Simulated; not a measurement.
**RaSi2 (AlB2-type structure)**

Computed with an electronic-structure code (plane waves, PAW, 600 eV cutoff): PBE, scalar-relativistic, no spin polarisation, 10×10×8 k-mesh, Gaussian smearing of 0.05 eV; PAW files: the program's generated set soft_2.

```cif
data_structure
_symmetry_space_group_name_H-M 'P 1'
_symmetry_Int_Tables_number 1
_cell_length_a 4.2121
_cell_length_b 4.2121
_cell_length_c 5.2925
_cell_angle_alpha 90.000
_cell_angle_beta 90.000
_cell_angle_gamma 120.000
_cell_volume 81.32
loop_
_atom_site_label
_atom_site_type_symbol
_atom_site_fract_x
_atom_site_fract_y
_atom_site_fract_z
_atom_site_occupancy
Ra1 Ra 0.00000 0.00000 0.00000 1
Si1 Si 0.33333 0.66667 0.50000 1
Si2 Si 0.66667 0.33333 0.50000 1
```

This is a trial structure made by placing the elements on a prototype's sites, so it needn't be the stable form.

The geometry was relaxed with PBE and stays fixed; the gap of the first row includes a band path, the others are on their meshes. A negative pressure means that the level wants a smaller cell.

| level | k-mesh | gap (eV) | P (GPa) | rough cost (core-min) |
| --- | --- | --- | --- | --- |
| PBE | 10×10×8 | metal | 0.0 | – |
| PBEsol | 10×10×8 | metal | -2.0 | 0.23 |
| r²SCAN | 10×10×8 | metal | -0.2 | 0.5 |
| LDA | 10×10×8 | metal | -3.1 | 0.22 |

(1) Give the gap and the pressure for PBE with spin–orbit coupling (10×10×8).

Answer:

(1) Gap zero (metallic), pressure -0.2 GPa; cost about 100 core-seconds.

**Reading the ladder.**

The pressures rise from LDA over PBEsol to PBE. The gradient terms favour an uneven density and so weaken the binding; PBEsol's are smaller than PBE's, and LDA has none.

Pressures are a third of the stress tensor's trace; costs are rough, on shared cores (Arm Neoverse V1).
